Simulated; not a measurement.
Theory: DFT PBE, scalar-relativistic, plane waves, PAW. All cells share a 420 eV cutoff and Γ-centred k meshes spaced at most about 0.3 Å⁻¹ (about 0.25 or finer for metals, 2π included). No spin polarisation.

Temperature and zero-point effects are left out.

Two relaxed structures of Ga2SnSe3:

A.

```
Ga Sn Se
1.0
     3.55718    0.00000    0.00000
     0.00000    3.55718    0.00000
     0.00000    0.00000   10.57417
Ga Sn Se
2 1 3
Direct
  0.00000 0.00000 0.34637
  0.00000 0.00000 0.65363
  0.00000 0.00000 0.00000
  0.50000 0.50000 0.16834
  0.50000 0.50000 0.50000
  0.50000 0.50000 0.83166
```

B.

```
Ga Sn Se
1.0
     4.24979    0.00000    0.00000
     0.00000    4.24979    0.00000
     0.00000    0.00000    9.46882
Ga Sn Se
2 1 3
Direct
  0.00000 0.00000 0.69108
  0.00000 0.00000 0.30892
  0.00000 0.00000 0.00000
  0.00000 0.50000 0.50000
  0.50000 0.00000 0.50000
  0.50000 0.50000 0.00000
```

Problem. Which would you expect to be lower, and how large is the difference?

Solution. A is lower, by 26 meV/atom. A has Ga and Sn ordered on caesium chloride sites, space group P4/mmm (No. 123), 22.3 Å³/atom and no gap on its mesh; B has space group P4/mmm (No. 123), 28.5 Å³/atom and no gap. Counting Se atoms around Ga and Sn (those within 1.25 times the shortest such distance or 1.15 times the sum of covalent radii, 1.27 where that leaves under three; the shortest distance is added where it exceeds 1.18 times the sum of covalent radii), A has Ga 8 from 3.0 Å, Sn 8 from 3.1 Å and B has Ga 4, Sn 4. The denser one is the lower, and pressure would at first widen the difference. Both come from invented guesses. The lowest form computed isn't among them: it has space group P4mm (No. 99), 23.4 Å³/atom and lies 263 meV/atom below the best shown.

For metals, differences of a few meV/atom aren't resolved. Cells relaxed within their symmetry can be saddle points. Some types were kept out of the candidates beforehand, so the set may lack a known form.
